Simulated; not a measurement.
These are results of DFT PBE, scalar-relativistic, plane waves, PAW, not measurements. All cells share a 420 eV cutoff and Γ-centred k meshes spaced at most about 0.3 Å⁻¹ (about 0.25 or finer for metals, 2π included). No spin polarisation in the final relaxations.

All energies are static (0 K, no zero-point motion). All come from trial cells, and lower structures may exist.

**Question.** These unrelaxed guesses for Al₃Cl are each relaxed within their symmetry. Order them by the energy at which they end, lowest first.
A.

```xyz
4
Lattice="4.3025 0.0000 0.0000 0.0000 4.3025 0.0000 0.0000 0.0000 4.3025" Properties=species:S:1:pos:R:3 pbc="T T T"
Al    2.1513    2.1513    0.0000
Al    2.1513    0.0000    2.1513
Al    0.0000    2.1513    2.1513
Cl    0.0000    0.0000    0.0000
```

B.

```xyz
4
Lattice="2.8857 0.0000 0.0000 -1.4429 2.4991 0.0000 0.0000 0.0000 8.9543" Properties=species:S:1:pos:R:3 pbc="T T T"
Al    1.4429    0.8330    4.4772
Al    0.0000    1.6661    2.1663
Al    0.0000    1.6661    6.7881
Cl    1.4429    0.8330    0.0000
```

C.

```xyz
4
Lattice="4.1250 0.0000 0.0000 0.0000 4.1250 0.0000 0.0000 0.0000 3.7702" Properties=species:S:1:pos:R:3 pbc="T T T"
Al    0.0000    2.0625    1.8851
Al    2.0625    0.0000    1.8851
Al    2.0625    2.0625    0.0000
Cl    0.0000    0.0000    0.0000
```

D.

```xyz
4
Lattice="4.1881 0.0000 0.0000 -2.0941 3.6270 0.0000 0.0000 0.0000 5.9664" Properties=species:S:1:pos:R:3 pbc="T T T"
Al    2.0941    0.0000    0.0000
Al   -1.0470    1.8135    0.0000
Al    1.0470    1.8135    0.0000
Cl    0.0000    0.0000    2.9832
```

**Answer.** B (ends in P-6m2, 0 meV/atom), C (ends in P4/mmm, 22 meV/atom), D (ends in P6/mmm, 280 meV/atom), A (ends in Pm-3m, 297 meV/atom).

Cells relaxed within their symmetry can be saddle points. Some types were kept out of the candidates beforehand, so the set may lack a known form.

Timing: 4 of the runs behind this (PBE cell relaxation; inputs of 4 atoms) needed 12 to 71 s of wall time each, on one thread of Arm Neoverse V2. Launch command: `dft run input.yaml --threads 1 --pin off --max-ram 2560MiB --backend cpu --events-out ev --progress --plain --runs-dir out`. The hosts were shared with other jobs. The program was a development build.
